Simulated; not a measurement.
Rocksalt CuCl at its r2SCAN geometry, run at 3 levels of theory. Spin-unpolarised throughout. Whether this structure exists isn't addressed.

The r2SCANh input:
```yaml
crystal:
  lattice:
    - [0.0, 2.540771952, 2.540771952]
    - [2.540771952, 0.0, 2.540771952]
    - [2.540771952, 2.540771952, 0.0]
  atoms:
    - { symbol: Cu, position: [0.0, 0.0, 0.0] }
    - { symbol: Cl, position: [0.5, 0.5, 0.5] }
kpoints:
  mp_grid: { grid: [6, 6, 6] }
  band_path:
    path:
      - [0.0, 0.0, 0.0]
      - [0.5, 0.0, 0.5]
      - [0.625, 0.25, 0.625]
      - [0.375, 0.375, 0.75]
      - [0.5, 0.5, 0.5]
      - [0.5, 0.25, 0.75]
      - [0.0, 0.0, 0.5]
    npoints: 1
hamiltonian:
  xc: r2scanh
scf:
  occupations: { method: fixed }
  n_extra_bands: 4
output:
  forces: true
  stress: true
  eigenvalues: true
```

Main results, then, where recorded, the levels near the gap in eV from the Fermi energy (columns number the bands from 0), one row a point of the path (Γ, X, U, K, L, W, L):
```
Crystal: 2 atoms, lattice volume = 32.804 Å³
Symmetry: 48 space group operations
Space group: Fm-3m (ITA 225)
```
```
Basis set: ecut = 500 eV, 869 PW (Γ)
k-points: 16 of 216
SCF 1 stopped early in 6 iterations: F = -7715.580960 eV  dr2 = 5.04e-6
SCF 2 stopped early in 5 iterations: F = -7714.782264 eV  dr2 = 1.12e-6
hybrid outer 1: dexx = +1.219e-3 eV, tail = 4.16e-6 eV
SCF 3 converged in 3 iterations: F = -7714.782269 eV  dr2 = 9.53e-9
hybrid outer 2: dexx = +4.613e-8 eV, tail = 2.20e-8 eV, Δε = 2.53e-3 eV
Free energy (F): -7714.782269 eV
Fermi energy:    9.137846 eV
--- Stress (GPa, compression-positive) ---
        0.552570       0.000000       0.000000
        0.000000       0.552570       0.000000
        0.000000       0.000000       0.552570
  P = ⅓ Tr σ = 0.5526 GPa (5.526 kbar)
```
```tsv
band_8	band_9	band_10	band_11	band_12	band_13	band_14	band_15
-1.779	-1.779	-1.773	-1.773	-1.773	1.919	10.729	10.729
-2.203	-1.590	-1.272	-1.272	-1.171	2.262	7.389	11.055
-1.719	-1.326	-1.245	-1.160	-0.930	3.784	7.717	9.724
-1.719	-1.326	-1.245	-1.160	-0.930	3.784	7.717	9.724
-1.381	-1.381	-1.233	0.000	0.000	4.474	7.657	7.657
-1.444	-1.444	-1.276	-1.272	-1.060	4.720	8.675	8.735
-1.381	-1.381	-1.233	0.000	0.000	4.474	7.657	7.657
```

r2SCANh gives an indirect gap of 1.92 eV, from L to Γ; the least direct gap is 3.43 eV at X.

DDH-PBE0. Against the first input these blocks differ (the band path and keys that only write files left aside):
```yaml
crystal:
  # lattice and atoms as above
  host: atoms
hamiltonian:
  xc:
    exchange: pbe
    correlation: pbe
    exx: { coeff: inverse_dielectric }
```

```
ε∞ on k-mesh 4×4×4 of a primitive cell: xx 6.8671, yy 6.8671, zz 6.8671; 3/Tr ε∞, of that cell with its empty space = 0.14562136772755047
Basis set: ecut = 420 eV, 645 PW (Γ)
k-points: 16 of 216
SCF 1 stopped early in 4 iterations: F = -7705.065229 eV  dr2 = 8.90e-6
SCF 2 stopped early in 6 iterations: F = -7705.301551 eV  dr2 = 4.84e-6
hybrid outer 1: dexx = +5.691e-3 eV, tail = 2.43e-5 eV
SCF 3 converged in 4 iterations: F = -7705.301523 eV  dr2 = 1.19e-10
hybrid outer 2: dexx = +1.685e-7 eV, tail = 3.54e-9 eV, Δε = 5.63e-3 eV
Free energy (F): -7705.301523 eV
Fermi energy:    8.991338 eV
--- Stress (GPa, compression-positive) ---
        2.283745       0.000000       0.000000
        0.000000       2.283745       0.000000
        0.000000       0.000000       2.283745
  P = ⅓ Tr σ = 2.2837 GPa (22.837 kbar)
```
```tsv
band_8	band_9	band_10	band_11	band_12	band_13	band_14	band_15
-1.875	-1.875	-1.867	-1.867	-1.867	1.887	10.876	10.876
-2.302	-1.682	-1.356	-1.356	-1.267	2.334	7.577	10.945
-1.805	-1.412	-1.323	-1.248	-0.980	3.866	7.830	9.731
-1.805	-1.412	-1.323	-1.248	-0.980	3.866	7.830	9.731
-1.467	-1.467	-1.311	0.000	0.000	4.518	7.725	7.725
-1.522	-1.522	-1.371	-1.355	-1.130	4.822	8.659	8.822
-1.467	-1.467	-1.311	0.000	0.000	4.518	7.725	7.725
```

With DDH-PBE0 the valence top lies at L and the conduction bottom at Γ, 1.89 eV higher; the smallest vertical gap, at X, is 3.60 eV. At this geometry DDH-PBE0 finds +2.3 GPa, compression counted positive: its own equilibrium volume is larger. (The program warns that its thresholds are loose for a hybrid's stress.)

Task: Another run on the same cell gave
```
Basis set: ecut = 500 eV, 869 PW (Γ)
k-points: 16 of 216
SCF 1 stopped early in 6 iterations: F = -7715.581140 eV  dr2 = 4.46e-6
SCF 2 stopped early in 7 iterations: F = -7713.645430 eV  dr2 = 2.42e-6
hybrid outer 1: dexx = +1.602e-2 eV, tail = 5.46e-5 eV
SCF 3 converged in 4 iterations: F = -7713.645391 eV  dr2 = 2.77e-10
hybrid outer 2: dexx = +3.851e-7 eV, tail = 5.00e-8 eV, Δε = 3.31e-3 eV
Free energy (F): -7713.645391 eV
Fermi energy:    8.066734 eV
--- Stress (GPa, compression-positive) ---
        1.334718       0.000000       0.000000
        0.000000       1.334718       0.000000
        0.000000       0.000000       1.334718
  P = ⅓ Tr σ = 1.3347 GPa (13.347 kbar)
```
```tsv
band_8	band_9	band_10	band_11	band_12	band_13	band_14	band_15
-2.031	-2.031	-1.974	-1.974	-1.974	3.469	12.355	12.355
-2.383	-1.848	-1.481	-1.481	-1.419	3.916	8.846	12.719
-1.896	-1.535	-1.435	-1.365	-1.057	5.435	9.260	11.344
-1.896	-1.535	-1.435	-1.365	-1.057	5.435	9.260	11.344
-1.591	-1.591	-1.398	0.000	0.000	5.932	9.292	9.292
-1.621	-1.621	-1.527	-1.481	-1.164	6.393	10.301	10.301
-1.591	-1.591	-1.398	0.000	0.000	5.932	9.292	9.292
```
Which level of theory gave it?

Result: It is r2SCAN0, judged by the exchange loop and the size of the gap (a near hybrid could fit too), on 6×6×6; the blocks that differ from the first input, but for the band path:
```yaml
hamiltonian:
  xc: r2scan0
```
r2SCAN0 gives an indirect gap of 3.47 eV, from L to Γ; the least direct gap is 5.33 eV at X. The mean pressure is +1.3 GPa (compression positive), so r2SCAN0 would enlarge the cell's volume. (The program warns that its thresholds are loose for a hybrid's stress.)

Totals of different functionals can't be compared.

The meshes of the hybrids are coarse, so their gaps aren't converged to the digits shown.

Cost: 7 timed runs behind this (inputs of 2 atoms) took 5 s to 2.8 min of wall time each (median 45 s), on 2 threads (processor not recorded). For example: PBE band structure, 5 s; PBE relaxation, 15 s; r2SCAN relaxation, 21 s; r2SCANh single point, 2.5 min; r2SCAN0 single point, 2.8 min. Launch command: `dft run input.yaml --threads 2 --pin off --max-ram 2211MiB --backend cpu --events-out ev --progress --plain --runs-dir out`. This isn't a like-for-like benchmark. The program was a development build.
